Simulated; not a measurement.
# Trial structures of Mo3W: starts and ends

All numbers below come from DFT PBE, scalar-relativistic, plane waves, PAW. All cells share a 420 eV cutoff and Γ-centred k meshes spaced about 0.3 Å⁻¹ or finer (0.25 for metals, 2π included). No spin polarisation in the final relaxations.

Each guess was relaxed in cell and atoms at zero pressure, within the symmetry of its start. Temperature and zero-point effects are left out. Coordination counts all near atoms (those within 1.25 times the shortest distance at each site; a plus sign parts nearer from farther groups).

```csv
guess,made from,start group,V start (Å³/atom),end group,V end (Å³/atom),coordination at the end,gap on mesh (eV),E over the lowest end (meV/atom)
1,Fe3Pt type,P4/mmm,18.5,P4/mmm,15.9,"Mo 8+6, W 8+6",0,4
2,Ta3Re type,Fm-3m,18.0,Fm-3m (BiF3 (D0_3)),15.9,"Mo 8+6, W 8+6",0,3
3,a cell proposed by chemical analogy,Pm-3n,16.4,Pm-3n (A15),16.1,"Mo 2+12, W 12",0,94
4,a cell proposed by chemical analogy,P4/nmm,16.1,?,?,?,?,?
5,a cell proposed by chemical analogy,Cmmm,16.1,Cmmm,15.9,"Mo 8+6, W 8+6",0,11
6,a cell proposed by chemical analogy,P4/mmm,16.1,P4/mmm,15.9,"Mo 8+6, W 8+6",0,0
```

Guess 4 as it starts:

```
Mo W
1.0
     3.18000    0.00000    0.00000
     0.00000    3.18000    0.00000
     0.00000    0.00000   12.72000
Mo W
6 2
Direct
  0.50000 0.00000 0.81250
  0.00000 0.50000 0.18750
  0.00000 0.50000 0.68750
  0.50000 0.00000 0.31250
  0.00000 0.50000 0.43750
  0.50000 0.00000 0.56250
  0.00000 0.50000 0.93750
  0.50000 0.00000 0.06250
```

Q: Fill in the missing row: what does this guess relax into, and where does it rank?

A: It ends in Mo and W ordered on bcc sites, space group P4/nmm (No. 129), with a = 3.166 Å, c = 12.666 Å, 15.9 Å³/atom and no gap; its coordination is Mo 8+6, W 8+6. It lies 6 meV/atom over the lowest end, within the noise of guess 1 and within the noise of guess 5. Counting all near atoms, this end and the lowest (guess 6) both have Mo 8+6, W 8+6.

```xyz
8
Lattice="3.1661 0.0000 0.0000 0.0000 3.1661 0.0000 0.0000 0.0000 12.6663" Properties=species:S:1:pos:R:3 pbc="T T T"
Mo    1.5830    0.0000   10.2797
Mo    0.0000    1.5830    2.3866
Mo    0.0000    1.5830    8.6989
Mo    1.5830    0.0000    3.9674
Mo    0.0000    1.5830    5.5429
Mo    1.5830    0.0000    7.1234
W     0.0000    1.5830   11.8668
W     1.5830    0.0000    0.7995
```

Energies over the elements count from the elements' standard structures at the same level, with no fitted energy shifts.

Q: Is the lowest end bound against the elements?

A: Too close to call: its formation energy is 0.00 eV/atom. The formation energy is too near zero to say whether this cell lies below the elements.

The k mesh leaves some 4 meV/atom of noise in the energy of each metallic cell. These runs have no spin–orbit coupling, which can matter for W. Cells relaxed within their symmetry can be saddle points. A lower structure may well exist outside this small set. Some types were kept out of the candidates beforehand, so the set may lack a known form.

Timing: 12 of the runs behind this (PBE cell relaxation; inputs of 4 to 8 atoms) needed 8.3 s to 2.3 min of wall time each (median 25 s), on one thread of Arm Neoverse V2. Launch command: `dft run input.yaml --threads 1 --pin off --max-ram 2560MiB --backend cpu --events-out ev --progress --plain --runs-dir out`. The hosts were shared, so the times are rough. The program was a development build.
